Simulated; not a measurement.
## Charge transition levels of W started on a Si site in β-Si3N4 (first site at 0.232, 0.406, 0.417 in fractions of the cell)

Supercell of 42 atoms (a = 7.625 Å, b = 7.625 Å, c = 8.731 Å, α = 90.00°, β = 90.00°, γ = 120.00°), the single k point (¼, ¼, ¼) without its symmetry partners, the program with PAW and plane waves, without spin–orbit coupling. Each charge state was relaxed with PBEsol; other functionals are single points on PBEsol atoms; where several starts ran, each row takes the lowest. The valence top and gap of the host come from its small cell on a dense mesh, with the band extrema sought between the mesh points, lined up by the mean potential. Energies hold the monopole and alignment terms (assumed dielectric constant 8) and put the Fermi level at the host's valence top.

PBEsol (host gap 4.19 eV):

```tsv
charge	energy less that of q = +2 (eV)	moment (μB)	nearest atoms to the placed atom or the middle of the vacant sites (Å)
+2	0.000	0 (no spin)	N 1.85, N 1.85, N 1.86, N 1.86
+1	0.671	1.0	N 1.87, N 1.87, N 1.90, N 1.94
0	2.860	0 (no spin)	N 1.88, N 1.88, N 1.94, N 2.05
−1	5.868	1.0	N 1.93, N 1.94, N 1.94, N 2.12
```

Q: Where do the PBEsol transition levels lie? A level (q/q′) is [E(q′) − E(q)]/(q − q′).

A: Among the charges computed, from the valence top: (+2/+1) at 0.67 eV; (+1/0) at 2.19 eV; (0/−1) at 3.01 eV.

HSE06 (host gap 5.76 eV):

| charge | energy less that of q = +2 (eV) | moment (μB) | nearest atoms to the placed atom or the middle of the vacant sites (Å) |
| --- | --- | --- | --- |
| +2 | 0.000 | 0 (no spin) | N 1.85, N 1.85, N 1.86, N 1.86 |
| +1 | 1.183 | 1.0 | N 1.87, N 1.87, N 1.90, N 1.94 |
| 0 | 4.249 | 0 (no spin) | N 1.88, N 1.88, N 1.94, N 2.05 |
| −1 | 8.071 | 1.0 | N 1.93, N 1.94, N 1.94, N 2.12 |

Q: Where do the HSE06 transition levels lie? A level (q/q′) is [E(q′) − E(q)]/(q − q′).

A: Among the charges computed, from the valence top: (+2/+1) at 1.18 eV; (+1/0) at 3.07 eV; (0/−1) at 3.82 eV.

Q: By HSE06 the formation energies against the elements at the valence top are 1.29 eV (q = +2), 2.47 eV (q = +1), 5.54 eV (q = 0), 9.36 eV (q = −1). Which of these states is stable with the Fermi level 4.32 eV above the valence top?

A: E(q) + q·E_F gives 9.93 eV (q = +2), 6.79 eV (q = +1), 5.54 eV (q = 0), 5.04 eV (q = −1), so q = −1 (charges beyond the list could lie lower).

The alignment term reaches 0.75 eV here, and the levels are uncertain by a good part of that.

On a Si site, the formal count runs from W(VI), d⁰, at q = +2 to W(III), d³, at q = −1, so the levels probably reflect successive filling of W 5d states. These are antibonding towards nitrogen, which explains why the longest listed W–N distance grows with every added electron, from 1.86 to 2.12 Å, the last being a weakened contact. Both functionals place the first level low in the gap, the second near the middle and the third in the upper part. Among the computed charges, W can therefore either release or trap electrons, depending on the Fermi level.

The neutral state needs the most care. A d² ion in a near-tetrahedral field often prefers two parallel spins in the e-derived orbitals, whereas here pairing is imposed. If the triplet is lower, (+1/0) would move down and (0/−1) up, widening the neutral window. The wide separation of the first two levels may thus partly reflect the cost of forced pairing.

Timing: 17 of the runs behind this took 2.1 to 83 s of wall time each (median 26 s), on 2 to 8 threads of Arm Neoverse V2 (where recorded), plus one NVIDIA GB300 GPU for 3 of the runs. For example: PBEsol single point (5 runs), 2.1 to 6.9 s each on 7 to 8 threads, plus one NVIDIA GB300 GPU for 2 of the runs; PBEsol relaxation (3 runs, 42 atoms), 14 to 26 s each on 7 threads; HSE06 single point (8 runs), 15 to 83 s each on 2 to 8 threads, plus one NVIDIA GB300 GPU for one of the runs. Launch command of the longest: `dft run in.yaml --threads 7 --pin off --max-ram 13300MiB --runs-dir r --events-out ev --progress --plain`. The times give a sense of scale, and aren't a controlled comparison. Some machines were shared with other jobs. The program was a development build.
